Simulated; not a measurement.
All numbers below come from DFT PBE, scalar-relativistic, plane waves, PAW. The final run on the 16-atom cell used 420 eV, a Γ-centred 8×8×2 mesh, 0.10 eV smearing and no spin polarisation.

Energies over the elements count from the elements' standard structures at the same level, with no fitted energy shifts.

Task: Find a candidate orthorhombic metal with formula Zr₂Si₄GePd, with a formation energy near −0.39 eV/atom and a density near 5.69 g/cm³, in a cell of 16 atoms. Its symmetry should be Pmmn (No. 59).

Result: Zr₂Si₄GePd, space group Pmmn (No. 59). Zr on its first site is surrounded by 6 Si at 2.79–2.81 Å and 4 Pd at 3.08 Å; Si on its first site has 4 Pd at 2.44–2.45 Å and 4 Si at 2.67 Å; Ge is surrounded by 3 Si at 2.44–2.56 Å, 4 Zr at 3.09 Å and 2 Si at 3.10 Å; around Pd lie 5 Si at 2.38–2.45 Å and 4 Zr at 3.08 Å; 4 more sites not described.

```
Zr Si Ge Pd
1.0
     3.65445    0.00000    0.00000
     0.00000    3.87562    0.00000
     0.00000    0.00000   19.54321
Zr Si Ge Pd
4 8 2 2
Direct
  0.50000 0.00000 0.15903
  0.00000 0.50000 0.84097
  0.00000 0.00000 0.68704
  0.50000 0.50000 0.31296
  0.00000 0.00000 0.00388
  0.50000 0.50000 0.99612
  0.00000 0.50000 0.20113
  0.50000 0.00000 0.79887
  0.50000 0.00000 0.52114
  0.00000 0.50000 0.47886
  0.00000 0.00000 0.26802
  0.50000 0.50000 0.73198
  0.00000 0.00000 0.39296
  0.50000 0.50000 0.60704
  0.50000 0.00000 0.92048
  0.00000 0.50000 0.07952
```

The volume per atom is 17.30 Å³ and the density is 5.69 g/cm³. The formation energy is −0.39 eV/atom and the gap on the 8×8×2 mesh of the 16-atom cell is 0 eV (a metal).

The structure comes from a proposed guess, relaxed at this level; another structure or a mixture of phases may lie lower. The answer needn't be unique; the calculation gave this one.

Symmetry constrained the relaxation, so the result can be a saddle point.

Wall-clock times with 16 atoms in the input, where recorded: PBE single point, 28 s on 4 threads; PBE cell relaxation (2 runs), 2 to 3.2 min each on 1 to 4 threads. They ran on Intel Xeon Platinum 8259CL (Skylake/Cascade Lake) or Intel Xeon Platinum 8488C (Sapphire Rapids). Launch command of the longest: `dft run input.yaml --threads 1 --pin off --max-ram 2560MiB --backend cpu --events-out ev --progress --plain --runs-dir out`. Each time covers all that its run computed. The hosts were shared with other jobs. The program was a development build.
